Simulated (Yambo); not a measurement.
Here is a Yambo 5.3.0 calculation.

bse5.in

```
optics
bse
bss
rim_cut
em1s
RandQpts= 1000000
RandGvec= 50 RL
Chimod= "HARTREE"
% BndsRnXs
 1 | 38 |
%
NGsBlkXs= 3 Ry
% LongDrXs
 1 | 0 | 0 |
%
BSKmod= "SEX"
BSEmod= "retarded"
BSSmod= "h"
% BSEQptR
 1 | 1 |
%
% BSEBands
 10 | 17 |
%
BSENGexx= 20 Ry
BSENGBlk= 3 Ry
% BEnRange
 0 | 20 | eV
%
% BDmRange
 0.1 | 0.1 | eV
%
BEnSteps= 200
% BLongDir
 1 | 0 | 0 |
%
BSEprop= "abs"
BSHayTrs= -0.02
```

File scf.in:

```
&CONTROL
  calculation = 'scf'
  prefix = 'pwscf'
  outdir = './tmp'
  pseudo_dir = './pseudo'
/
&SYSTEM
  ibrav = 0
  nat = 2
  ntyp = 2
  ecutwfc = 92
  nbnd = 20
  occupations = 'smearing'
  smearing = 'fd'
  degauss = 0.00367493
  force_symmorphic = .true.
/
&ELECTRONS
  conv_thr = 4d-10
  electron_maxstep = 120
  mixing_beta = 0.5
/
ATOMIC_SPECIES
Cu    63.5460 Cu.upf
F     18.9984 F.upf
CELL_PARAMETERS angstrom
   2.4710065500    0.0000000000    0.0000000000
   0.0000000000    2.4710065500    0.0000000000
   0.0000000000    0.0000000000    3.4165013900
ATOMIC_POSITIONS crystal
Cu     0.0000000000    0.0000000000    0.0000000000
F      0.5000000000    0.5000000000    0.5000000000
K_POINTS automatic
12 12 10 0 0 0
```

nscf.in

```
&CONTROL
  calculation = 'nscf'
  prefix = 'pwscf'
  outdir = './tmp'
  pseudo_dir = './pseudo'
/
&SYSTEM
  ibrav = 0
  nat = 2
  ntyp = 2
  ecutwfc = 92
  nbnd = 43
  occupations = 'smearing'
  smearing = 'fd'
  degauss = 0.00367493
  force_symmorphic = .true.
/
&ELECTRONS
  conv_thr = 1d-08
  diago_full_acc = .true.
  diago_thr_init = 1d-06
/
ATOMIC_SPECIES
Cu    63.5460 Cu.upf
F     18.9984 F.upf
CELL_PARAMETERS angstrom
   2.4710065500    0.0000000000    0.0000000000
   0.0000000000    2.4710065500    0.0000000000
   0.0000000000    0.0000000000    3.4165013900
ATOMIC_POSITIONS crystal
Cu     0.0000000000    0.0000000000    0.0000000000
F      0.5000000000    0.5000000000    0.5000000000
K_POINTS automatic
12 12 10 0 0 0
```

Potentials or basis: PseudoDojo 0.4.1 SR PBE standard.

Run with:

```bash
$ OMP_NUM_THREADS=1 pw.x -in scf.in > scf.out
$ OMP_NUM_THREADS=1 pw.x -in nscf.in > nscf.out
$ cd tmp/pwscf.save; p2y; mv SAVE ../..; cd ../..
$ OMP_NUM_THREADS=1 yambo
$ OMP_NUM_THREADS=1 yambo -F bse5.in -J bse5 -C bse5_out
```

(1) Estimate the band gap on the k mesh, mean-field level.

Results:

(1) none (metal or under the smearing width).

Caveat: the ground state has no gap, which makes the many-body step unreliable; the transitions start from uncorrected Kohn-Sham levels, so peaks lie too low; exciton energies and binding change strongly with the k mesh and aren't converged on this one; the run has no spin polarisation; semilocal functionals often make such compounds metallic where correlation or magnetic order opens a gap, which also shifts bond lengths.

Run time: the Yambo run behind this (2 atoms in its input) took 1.8 h of wall time on one thread of Arm Neoverse V2. The host was shared with other jobs. The ground-state run before it isn't counted.
